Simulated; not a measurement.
Theory: DFT PBE, scalar-relativistic, plane waves, PAW. Settings: cutoff 420 eV, Γ-centred meshes spaced at most about 0.3 Å⁻¹, and about 0.25 Å⁻¹ or finer for metals (2π included), Gaussian smearing. No spin polarisation.

All energies are static (0 K, no zero-point motion).

Two forms of MgZn2TeSe2 were relaxed alike.

A.

```cif
data_structure
_symmetry_space_group_name_H-M 'P4/mmm'
_symmetry_Int_Tables_number 123
_cell_length_a 5.5926
_cell_length_b 5.5926
_cell_length_c 5.3602
_cell_angle_alpha 90.000
_cell_angle_beta 90.000
_cell_angle_gamma 90.000
_cell_volume 167.65
loop_
_atom_site_label
_atom_site_type_symbol
_atom_site_symmetry_multiplicity
_atom_site_Wyckoff_symbol
_atom_site_fract_x
_atom_site_fract_y
_atom_site_fract_z
_atom_site_occupancy
Mg1 Mg 1 b 0.00000 0.00000 0.50000 1
Zn1 Zn 2 h 0.50000 0.50000 0.25930 1
Te1 Te 1 a 0.00000 0.00000 0.00000 1
Se1 Se 2 f 0.00000 0.50000 0.00000 1
```

B.

```cif
data_structure
_symmetry_space_group_name_H-M 'P4/mmm'
_symmetry_Int_Tables_number 123
_cell_length_a 5.2147
_cell_length_b 5.2147
_cell_length_c 5.7485
_cell_angle_alpha 90.000
_cell_angle_beta 90.000
_cell_angle_gamma 90.000
_cell_volume 156.32
loop_
_atom_site_label
_atom_site_type_symbol
_atom_site_symmetry_multiplicity
_atom_site_Wyckoff_symbol
_atom_site_fract_x
_atom_site_fract_y
_atom_site_fract_z
_atom_site_occupancy
Mg1 Mg 1 b 0.00000 0.00000 0.50000 1
Zn1 Zn 2 f 0.00000 0.50000 0.00000 1
Te1 Te 1 a 0.00000 0.00000 0.00000 1
Se1 Se 2 h 0.50000 0.50000 0.25231 1
```

Problem. Which placement of the atoms is lower in energy, and by how much?

Solution. B is lower, by 128 meV/atom. The two share one framework of sites and differ in which element sits where. A has space group P4/mmm (No. 123), 27.9 Å³/atom and no gap on its mesh; B has space group P4/mmm (No. 123), 26.1 Å³/atom and no gap. Counting Se or Te atoms around Mg and Zn (for each partner element, those within 1.25 times its shortest distance or 1.15 times the sum of covalent radii, where it is the nearest in units of that sum or under 1.3; a plus sign parts groups by distance over the sum of covalent radii; the shortest distance is added where it exceeds 1.18 times the sum of covalent radii), A has Mg 2, Zn 4 from 3.1 Å and B has Mg 2, Zn 2+4. The denser one is the lower, and pressure would at first widen the difference. In A, around Mg lie 2 Te at 2.68 Å; Zn has 1 Zn at 2.58 Å, 1 Zn at 2.78 Å and 4 Se at 3.12 Å; around Te lie 2 Mg at 2.68 Å and 4 Se at 2.80 Å; Se is surrounded by 2 Te at 2.80 Å and 4 Zn at 3.12 Å. In B, Mg is surrounded by 2 Te at 2.87 Å; around Zn lie 2 Te at 2.61 Å and 4 Se at 2.98 Å; Te has 4 Zn at 2.61 Å and 2 Mg at 2.87 Å; Se has 2 Se at 2.85–2.90 Å and 4 Zn at 2.98 Å. Both come from invented guesses. The lowest form computed isn't among them: it has space group I-4m2 (No. 119), 26.6 Å³/atom and lies 0.78 eV/atom below the best shown.

These runs have no spin–orbit coupling, which can matter for Te.
